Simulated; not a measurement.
# CsRe: the effect of functional

The system is CsRe.

```
CELL_PARAMETERS angstrom
0.00000 3.42230 3.42230
3.42230 0.00000 3.42230
3.42230 3.42230 0.00000
ATOMIC_POSITIONS crystal
Cs 0.25000 0.25000 0.25000
Re 0.50000 0.50000 0.50000
```

The cell was built by a generator and needn't be a form met in nature.

Alike in all runs:

- Program: an electronic-structure code
- Task: band structure
- Potentials or basis: built-in PAW
- k mesh: 7 × 7 × 7
- Occupations: fermi-dirac, width 0.05 eV
- Spin: no spin polarisation

```csv
functional,cutoff,pressure (GPa)
LDA,420 eV (not typed: the program's choice for these potentials),-4.6
PBEsol,420 eV (not typed: the program's choice for these potentials),-3.7
RPBE,420 eV (not typed: the program's choice for these potentials),-0.2
revPBE,420 eV (not typed: the program's choice for these potentials),-0.6
BLYP,420 eV (not typed: the program's choice for these potentials),?
r2SCAN,500 eV (not typed: the program's choice for these potentials),-2.1
```

Question: What does the run with functional BLYP give?

Answer: Pressure 1.5 GPa.

Caveats: the PAW data sets come from PBE, with cores solved anew for the run's functional, which leaves a small shift of forces and pressure.

Runs at the PBE level aren't shown here.

Wall-clock times with 2 atoms in the input: PBEsol band structure, 5.3 s; BLYP band structure, 5.3 s; RPBE band structure, 5.5 s; revPBE band structure, 7.5 s; LDA band structure, 7.6 s; r2SCAN band structure, 10 s. They ran on 2 threads of Arm Neoverse V2. Each time covers all that its run computed. The hosts were shared, and the program was a development build.
